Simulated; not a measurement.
PtS:

```
Pt S
1.0
     0.00000    2.66755    2.66755
     2.66755    0.00000    2.66755
     2.66755    2.66755    0.00000
Pt S
1 1
Direct
  0.50000 0.50000 0.50000
  0.00000 0.00000 0.00000
```

The cell comes from a database or a generator and needn't be the stable form of this composition.

| Quantity | Value |
| --- | --- |
| Program | unnamed code |
| Task | relaxation of cell and atoms |
| Functional | PBE |
| Dispersion | D4 |
| Potentials or basis | built-in PAW |
| Cutoff | 420 eV (not typed: the program's choice for these potentials) |
| k mesh | 9 × 9 × 9 |
| Occupations | fermi-dirac, width 0.05 eV |
| Spin | no spin polarisation |

At the start: volume 18.98 Å³/atom.

Q: Where does the relaxation end?

A: It ends after 6 steps and the volume is 15.60 Å³/atom (-17.8 %); space group Fm-3m (No. 225, to 0.05 Å).

The path:
```tsv
step	energy change (eV)	largest force (eV/Å)	volume (Å³)
1	0.0000	0.0000	37.96
2	-0.4795	0.0000	32.68
3	-0.5030	0.0000	30.46
4	-0.5125	0.0000	31.28
5	-0.5126	0.0000	31.21
6	-0.5109	0.0000	31.21
```

Final structure:
```
Pt S
1.0
     0.00000    2.49886    2.49886
     2.49886    0.00000    2.49886
     2.49886    2.49886    0.00000
Pt S
1 1
Cartesian
  2.4989 2.4989 2.4989
  0.0000 0.0000 0.0000
```

Caveat: the volume moved by over 15 %; the plane-wave basis is chosen anew once the cell has moved, so the energies of steps on either side of that aren't comparable; pairwise dispersion overbinds metals, which lowers pressure and volume.

The PBE+D4 cell relaxation behind this (2 atoms in its input) took 5.6 s of wall time on 2 threads of Arm Neoverse V1, with a peak memory of 0.31 GiB. Launch command: `dft run input.yaml --threads 2 --pin off --max-ram 5632MiB --backend cpu --events-out ev --progress --plain --runs-dir out`. The host was shared with other jobs. The program was a development build.
